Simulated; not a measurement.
# What a trial cell of Mg5Te3 relaxes into

Computed with DFT PBE, scalar-relativistic, plane waves, PAW. Cutoff 420 eV, Gaussian smearing, Γ-centred meshes. Cell and atoms relax first on a coarse mesh, the cell is then made exact in the group found at 0.06 to 0.08 Å, and last on a converged mesh; the steps can't lower the symmetry of their start. No spin polarisation.

A trial structure of Mg5Te3 was built thus: species swapped into a database cell of Ti3Pd5 (P4/mmm, No. 123), with Te on the Ti sites and Mg on the Pd sites. Lengths were set from tabulated atomic sizes, so they are only a guess.

```
Mg Te
1.0
     3.82626    0.00000    0.00000
     0.00000    3.82626    0.00000
     0.00000    0.00000   13.41009
Mg Te
5 3
Direct
  0.00000 0.00000 0.25000
  0.00000 0.00000 0.75000
  0.00000 0.00000 0.00000
  0.50000 0.50000 0.37500
  0.50000 0.50000 0.62500
  0.50000 0.50000 0.12500
  0.50000 0.50000 0.87500
  0.00000 0.00000 0.50000
```

Energies over the elements count from the elements' standard structures at the same level, with no fitted energy shifts.

Problem. Describe the relaxed structure.

Solution. The symmetry stays P4/mmm (No. 123). The volume per atom grows by 1.6 %, from 24.5 to 24.9 Å³. The shortest distance goes from 3.18 Å (Mg–Te and Mg–Mg) to 3.08 Å (Mg–Te). Conventional cell: a = 3.914 Å, c = 13.024 Å. Mg on a site of symmetry 4mm has 4 Te at 3.08 Å, 5 Mg at 3.19–3.27 Å, 1 Te at 3.32 Å and 4 Mg at 3.91 Å; Mg on a site of symmetry 4/mmm has 2 Mg at 3.19 Å, 8 Te at 3.33 Å and 4 Mg at 3.91 Å; around Mg on a second site of symmetry 4mm lie 5 Te at 3.09–3.19 Å, 5 Mg at 3.15–3.27 Å and 4 Mg at 3.91 Å; Te on a site of symmetry 4mm is surrounded by 5 Mg at 3.08–3.09 Å, 4 Mg at 3.33 Å, 1 Te at 3.69 Å and 4 Te at 3.91 Å; around Te on a site of symmetry 4/mmm lie 10 Mg at 3.19–3.32 Å and 4 Te at 3.91 Å.

```
Mg Te
1.0
     3.91431    0.00000    0.00000
     0.00000    3.91431    0.00000
     0.00000    0.00000   13.02447
Mg Te
5 3
Direct
  0.00000 0.00000 0.24497
  0.00000 0.00000 0.75503
  0.00000 0.00000 0.00000
  0.50000 0.50000 0.37898
  0.50000 0.50000 0.62102
  0.50000 0.50000 0.14158
  0.50000 0.50000 0.85842
  0.00000 0.00000 0.50000
```

Problem. Give its energy and gap.

Solution. The energy over the elements is −0.29 eV/atom and the gap on the 8×8×4 mesh of the 8-atom cell is 0 eV (a metal).

The last run used Gaussian smearing of 0.10 eV. These runs have no spin–orbit coupling, which can matter for Te. The reference form of Te is held partly by dispersion forces, which this level lacks. Symmetry constrained the relaxation, so the result can be a saddle point. Another cell of the same search, in R3m, lies 99 meV/atom lower, so this cell isn't the stable form at this level.

Timing: 3 of the runs behind this (PBE cell relaxation; inputs of 8 atoms) took 44 s to 4.5 min of wall time each, on one thread of Intel Xeon Platinum 8259CL (Skylake/Cascade Lake). Launch command: `dft run input.yaml --threads 1 --pin off --max-ram 2560MiB --backend cpu --events-out ev --progress --plain --runs-dir out`. The hosts were shared with other jobs. The program was a development build.
